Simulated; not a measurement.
An input:

```yaml
crystal:
  lattice:
    - [14.0, 0.0, 0.0]
    - [0.0, 14.4, 0.0]
    - [0.0, 0.0, 14.8]
  atoms:
    - { symbol: Pb, position: [0.5, 0.5, 0.5], spin: 4.0 }
  symmetry: { detect: false, time_reversal: true }
hamiltonian:
  xc: revpbe
  pseudopotentials:
    kind: paw
    paw:
      Pb: "pseudopotentials/Pb.paw"
basis:
  ecutwfc: 420
  fft_grid_basis: typed
kpoints:
  mp_grid: { grid: [1, 1, 1], shift: [0, 0, 0] }
magnetization:
  spin_polarized: true
scf:
  occupations: { method: fermi_dirac, width: 0.01 }
output:
  write_density: true
  write_potential: true
  elf: true
  volumetric_format: npy
```

Terminal output

```
Engine: dft, aarch64-unknown-linux-gnu
Pseudopotentials: kind: paw
Pseudopotential: Pb, paw, valence charge 14, recommended cutoff 420 eV (normal) 
Functional definition: revPBE
  parameter kappa = 1.245
  parameter beta = 0.06672455060314922
  exchange = pbe_x(kappa = kappa, mu = beta*pi^2/3)
  correlation = pbe_c(beta = beta)
Crystal: 1 atoms, lattice volume = 2983.680 Å³
Basis set: ecut = 420 eV, 58327 PW (Γ)
Bands: 13, of which v1, the nominal top of the filled ones, is band 7 counted from 1 (6 counted from 0)
Symmetry: 1 space group operations
k-points: 1
Non-local potential: Pb, projectors of the file, l = 0: 2, l = 1: 2, l = 2: 2, l = 3: 2
PAW form: soft (Blöchl's): semilocal exchange-correlation on the pseudo side does not see the compensation charge
PAW frozen core: Pb, regenerated for the run's functional, and the local potential with it (the file was generated under x = pbe(κ = 0.804, μ = 0.2195149727645171), c = pbe(β = 0.06672455060314922))
PAW one-centre angular grid: Pb, 590 points (default); XC on 64 Gauss nodes
Initial density: superposition of atomic densities (neutral atoms: chi_scale 0, normalization atom)
Starting moments: Σ|m| = 4 μB on 1 of 1 site
Initial wavefunctions: pseudopotential atomic-orbital guess
Functional: x = revpbe(κ = 1.245, μ = 0.2195149727645171), c = pbe(β = 0.06672455060314922)
iter 1 solved again at ethr=3.91e-5 eV; its pass at ethr=3.10e-3 eV (dr2=5.47e-3 eV) is discarded
SCF iter   1: F=—  HF=-11913.120197 eV  |F-HF|=—  |Δ(HF+E_count)|=         —  Δρ=1.49e-2 (↑1.46e-2 ↓1.49e-2)  dr2=7.64e-3  dr2_m=5.95e0  M=2.000 μB ∫|m|=2.000 μB  β_m=0.30  ethr=3.91e-5  ⟨swp⟩=5.5  Hψ=259  notcnv=0
eigensolver tolerance schedule calibrated: the retry pair's looser diagonalisation under-reported the residual by θ = 0.28 (0.15/decade); ethr = c·dr2/N_el runs at the constant in force after the calibration composes with the one it found (an armed cap, an earlier calibration), c = 4.5e-2
spin=Collinear: Resta preconditioning applied to the charge; magnetization (m = ρ↑ − ρ↓) channel mixes plain (no charge-response kernel on spin).
SCF iter   2: F=—  HF=-11913.904967 eV  |F-HF|=—  |Δ(HF+E_count)|=   7.85e-1  Δρ=1.05e-2 (↑1.04e-2 ↓1.05e-2)  dr2=1.38e-3  dr2_m=3.00e0  M=2.000 μB ∫|m|=2.000 μB  β_m=0.30  ethr=2.44e-5  ⟨swp⟩=6.0  Hψ=80  notcnv=0
spin-set hold released at iteration 2 (site moments show no strong build): the magnetisation degrees of freedom join the quasi-Newton model from the next iteration; the mixer history was kept
SCF iter   3: F=—  HF=-11914.298936 eV  |F-HF|=—  |Δ(HF+E_count)|=   3.94e-1  Δρ=7.44e-3 (↑7.44e-3 ↓7.41e-3)  dr2=9.73e-5  dr2_m=1.51e0  M=2.000 μB ∫|m|=2.000 μB  β_m=0.06  ethr=4.41e-6  ⟨swp⟩=5.5  Hψ=80  notcnv=0
SCF iter   4: F=—  HF=-11914.436333 eV  |F-HF|=—  |Δ(HF+E_count)|=   1.37e-1  Δρ=6.05e-3 (↑6.05e-3 ↓5.91e-3)  dr2=8.67e-4  dr2_m=9.79e-1  M=2.000 μB ∫|m|=2.000 μB  β_m=0.40  ethr=3.11e-7  ⟨swp⟩=6.5  Hψ=87  notcnv=0
SCF iter   5: F=—  HF=-11914.689173 eV  |F-HF|=—  |Δ(HF+E_count)|=   2.53e-1  Δρ=1.34e-3 (↑1.34e-3 ↓1.19e-3)  dr2=3.68e-3  dr2_m=4.37e-2  M=2.000 μB ∫|m|=2.000 μB  β_m=0.75  ethr=3.11e-7  ⟨swp⟩=9.5  Hψ=136  notcnv=0
SCF iter   6: F=—  HF=-11914.700392 eV  |F-HF|=—  |Δ(HF+E_count)|=   1.12e-2  Δρ=7.03e-5 (↑7.03e-5 ↓6.97e-5)  dr2=5.32e-4  dr2_m=3.08e-5  M=2.000 μB ∫|m|=2.000 μB  β_m=0.70  ethr=3.11e-7  ⟨swp⟩=6.5  Hψ=92  notcnv=0  defer=3
SCF iter   7: F=—  HF=-11914.700338 eV  |F-HF|=—  |Δ(HF+E_count)|=   5.45e-5  Δρ=2.12e-5 (↑2.02e-5 ↓2.12e-5)  dr2=2.83e-5  dr2_m=5.71e-6  M=2.000 μB ∫|m|=2.000 μB  β_m=0.70  ethr=3.11e-7  ⟨swp⟩=6.5  Hψ=80  notcnv=0  defer=3
SCF iter   8: F=—  HF=-11914.700367 eV  |F-HF|=—  |Δ(HF+E_count)|=   2.92e-5  Δρ=9.97e-6 (↑9.97e-6 ↓5.68e-6)  dr2=5.93e-6  dr2_m=9.47e-7  M=2.000 μB ∫|m|=2.000 μB  β_m=0.67  ethr=9.03e-8  ⟨swp⟩=4.5  Hψ=58  notcnv=0  defer=3
SCF iter   9: F=—  HF=-11914.700369 eV  |F-HF|=—  |Δ(HF+E_count)|=   2.25e-6  Δρ=2.12e-6 (↑2.12e-6 ↓1.98e-6)  dr2=2.01e-7  dr2_m=7.93e-8  M=2.000 μB ∫|m|=2.000 μB  β_m=0.66  ethr=1.89e-8  ⟨swp⟩=2.5  Hψ=56  notcnv=0  defer=3
SCF iter  10: F=-11914.700370 eV  HF=-11914.700370 eV  |F-HF|=2.51e-8  |Δ(HF+E_count)|=   4.22e-7  Δρ=1.24e-6 (↑1.24e-6 ↓3.96e-7)  dr2=9.05e-8  dr2_m=1.39e-8  M=2.000 μB ∫|m|=2.000 μB  ethr=3.19e-10  ⟨swp⟩=14.5  Hψ=180  notcnv=0
SCF 1 converged in 10 iterations: F = -11914.700370 eV  dr2 = 9.05e-8
iteration 10: the least curvature of the free energy that was read at this close is 0.068 (0.914 in the run's own bands): not negative
smearing (spin ↑): bands 6 to 8 share 2.000 electrons (bands counted from 0; each is filled to between 0.6662 and 0.6673 of a full level; at each k-point the levels lie within 4.8e-5 eV, against a smearing width of 0.0100 eV). The entropy term TS of this state is 0.0191 eV
WARN: The output density's exchange-correlation potential varies sharply where the density is thin. Do not read a vacuum level from v_tot or v_xc, or from such a field of the output density. On a cell that repeats whose density bears no net charge and no dipole along the vacuum's axis use v_es (v_loc + v_h of the components); under efield.dipole_correction with no amplitude use v_es + v_field, which holds any external_charges[].barrier, or the levels of the report's work_function block, which leave it out; under a non-zero efield.amplitude the vacuum is tilted and has no level; on a cell that repeats and bears such a dipole with no correction it is tilted too, and efield.dipole_correction with no amplitude gives each side of its ramp a level where efield: is served; in a cell that repeats whose density bears a net charge (total_charge, or a fill off its count) it is curved and has none; of a slab under crystal.periodic whose density bears no net charge use v_es, which has a level on each side, short of where the two are joined; of another it falls or rises all the way out and has none; of a slab beside external_charges read slab_vacuum_level instead, which it has where they leave it neutral. The grid or the basis barely resolves most such structure, and the values can differ between equally converged runs; as a rule a tighter scf.convergence.dr2_threshold does not remove it. Where the density itself ripples (under the LDA too) a higher basis.ecutwfc lessens it. The files hold the spikes' plane waves up to the density's cutoff. Files: v_tot_of_output_density and the like, and their columns of v_z.tsv (output.write_potential); v_xc_of_output_density and the like, and their columns of v_comp_z.tsv (output.write_potential_components). Measured: with its Gaussian average of σ = 0.25 Å subtracted twice, the exchange-correlation potential is over 0.1 eV at 12655 of the grid points where the equally averaged density (valence and model cores) is under 1e-3 e/Å³, and 4.52 eV at the most among them, at an averaged density of 2.7e-4 e/Å³. The input density's (outcome.potential() and, of a run that writes arrays, v_tot and v_xc) is over 0.1 eV, so measured, at 11701 points of its own thin density, 4.52 eV at the most. See output.write_potential in the manual, Limitations
SCF converged after 10 iterations
Magnetization: 2.0000 μB (8.0000 up, 6.0000 down)
Absolute magnetization: 2.0247 μB (∫|ρ↑−ρ↓|, with the PAW one-centre terms)
Spin contamination: 0.0012 ħ² per cell (⟨S²⟩ above its minimum at these occupations)
Per-site moments (μB) at R_I (Å): [(1.9997822744862808, 5.775)]
Free energy (F): -11914.700370 eV
Harris-Foulkes:  -11914.700370 eV  (|F-HF|=2.51e-8)
Internal energy: -11914.681274 eV  (E = F + TS)
E sigma→0 (E₀):  -11914.690822 eV
Entropy (-TS):   -0.019095 eV (-19.095 meV/atom)
Fermi energy:    -3.728722 eV
--- Per-component energies (eV) ---
  E_band       = -238.911096
  E_kinetic    = 287.119128
  E_local      = -2864.651600  (includes V_loc(G=0)·N_el)
  E_nonlocal   = 349.433868
  E_hartree    = 1226.133712
  E_xc         = -218.691695
  E_vxc        = -128.742194  (∫ρ·V_xc dr)
  E_paw        = -10416.178378  (= ΣΔE_a)
  E_vpaw       = -334.335715  (= ΣTr[D̂ρ^β])
  E_aug_tail   = 0.000049  (compensation charges beyond the density's cutoff)
  E_ewald      = -277.901696
  E_core_change = 0.055338  (= ΣΔE_core)
  E_smearing   = -0.019095  (= −TS)
  E_closure    = 0.000000  (closes the sum)
  Σ components = -11914.700370   (vs F -11914.700370, Δ=0.00e0)
--- Band table (eV) ---
  k-point 0 ↑: bands = ["-20.9138", "-20.9138", "-20.9137", "-20.9135", "-20.9135", "-12.1532", "-3.7357", "-3.7356", "-3.7356", "-0.6274", "0.3468", "0.3786", "0.3793"]
  k-point 0 ↓: bands = ["-20.7288", "-20.7288", "-20.7286", "-20.7284", "-20.7284", "-11.0754", "-2.4569", "-2.4563", "-2.4562", "-0.0021", "0.6614", "0.7867", "0.8239"]
```

Launched by

```sh
dft run input.yaml --threads 4 --pin off --max-ram 8192MiB --backend cpu --events-out ev --progress --plain --runs-dir out
```

On 4 threads of Arm Neoverse V1 (shared host) this took about 33 s of wall time and 120 s of CPU time, with 1.6 GiB at the peak.
